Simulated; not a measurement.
In PrN (rock salt type) the Pr atom of the primitive cell, with all its periodic images, is moved by 0.02 Å along x.

```yaml
crystal:
  lattice:
    - [0.00000, 2.58250, 2.58250]
    - [2.58250, 0.00000, 2.58250]
    - [2.58250, 2.58250, 0.00000]
  atoms:
    - { symbol: Pr, position: [0.99613, 0.00387, 0.00387] }
    - { symbol: N, position: [0.50000, 0.50000, 0.50000] }
```
Lattice in Å, positions in fractions of it.

Method: development build, PBE, plane waves, all-electron PAW datasets generated for the crystal, point nucleus.

Cutoff 280 eV; k-mesh 8×8×8 Γ-centred; Fermi–Dirac smearing of 0.1 eV; no spin polarisation; no spin–orbit coupling.

Q: What force results, and what does it mean for the zone-centre vibration?

A: The force on it along the displacement is -0.0334 eV/Å, a force constant of 1.67 eV/Å². The cell stands under a pressure of -11.5 GPa, which shifts the constant from its value at the relaxed volume. With the reduced mass of 12.74 u the zone-centre optical mode lies at 189 cm⁻¹ (5.66 THz) in this finite-step estimate.

| atom | Fx (eV/Å) | Fy (eV/Å) | Fz (eV/Å) |
| --- | --- | --- | --- |
| Pr1 | -0.0334 | 0.0000 | 0.0000 |
| N2 | 0.0334 | 0.0000 | 0.0000 |

The k-mesh is modest, so these values aren't fully converged in k. The open f shell is treated without spin here, so this is a model state and not the ground state.
